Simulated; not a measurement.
## NaCaO2, a known structure type with other elements, at an estimated volume

```
Na O Ca
1.0
     5.69015    0.00000    0.00000
     0.00000    7.45785    0.00000
     0.00000    0.00000    5.48316
Na O Ca
4 8 4
Direct
  0.56590 0.87690 0.01110
  0.43410 0.12310 0.51110
  0.93410 0.37690 0.51110
  0.06590 0.62310 0.01110
  0.38470 0.16490 0.08000
  0.61530 0.83510 0.58000
  0.11530 0.66490 0.58000
  0.88470 0.33510 0.08000
  0.96360 0.91360 0.15840
  0.03640 0.08640 0.65840
  0.53640 0.41360 0.65840
  0.46360 0.58640 0.15840
  0.06330 0.12600 0.00000
  0.93670 0.87400 0.50000
  0.43670 0.62600 0.50000
  0.56330 0.37400 0.00000
```

Level: r2SCAN, no spin polarisation; 500 eV; 6×5×6 Γ-centred mesh; fermi-dirac occupations (width 0.0243 eV); the program, fixed geometry.

Task: Is it stable against the elements?

Result: -1.08 eV an atom against the elements' usual phases (free molecules for gases, crystals otherwise, with no correction for O₂ or N₂), so it is bound against them; other compounds may still compete. Relaxing would lower it.

Task: Which element gives electrons and which takes them?

Result: Bader charges in e: Na +0.87, Ca +1.41, O -1.14. In the mean Ca gives up most and O takes most.

Task: What does the stress say?

Result: The pressure is 29.8 GPa (compression positive), so with the atoms held at these fractions the cell would first expand; the forces are large, so a full relaxation may end otherwise. The principal stresses 28.4, 29.9, 31.2 GPa differ, so its shape would change too.

Task: Is there a gap?

Result: It is a metal on this mesh, though the bands barely overlap, with about 22 states/eV a cell as the mean within 0.25 eV of the Fermi level, mostly O p (90 %).

Task: Describe some of the short contacts.

Result: O–Ca at 1.89 Å: least valence density 0.80 e/Å³ and ELF 0.19 there. Na–O at 2.38 Å: least valence density 0.13 e/Å³ and ELF 0.03 there. These are pseudo-fields; inside the PAW spheres they differ from the all-electron ones.

Task: Where is the largest force?

Result: The largest is on O9 (and as large on other atoms): 4.24 eV/Å, components (-1.06, -3.31, -2.43). It makes 118° with the line to a nearest neighbour, Ca13 at 1.89 Å.

Origin: a known structure type with other elements, at an estimated volume, so it need not be a known compound. Caveats: many states at the Fermi level without spin polarisation, so a magnetic state may lie lower; atoms or cell far from equilibrium.

Time and hardware: the run behind this (16 atoms in its input) took 7 min (wall time) on one thread (processor not recorded). The program was a development build.
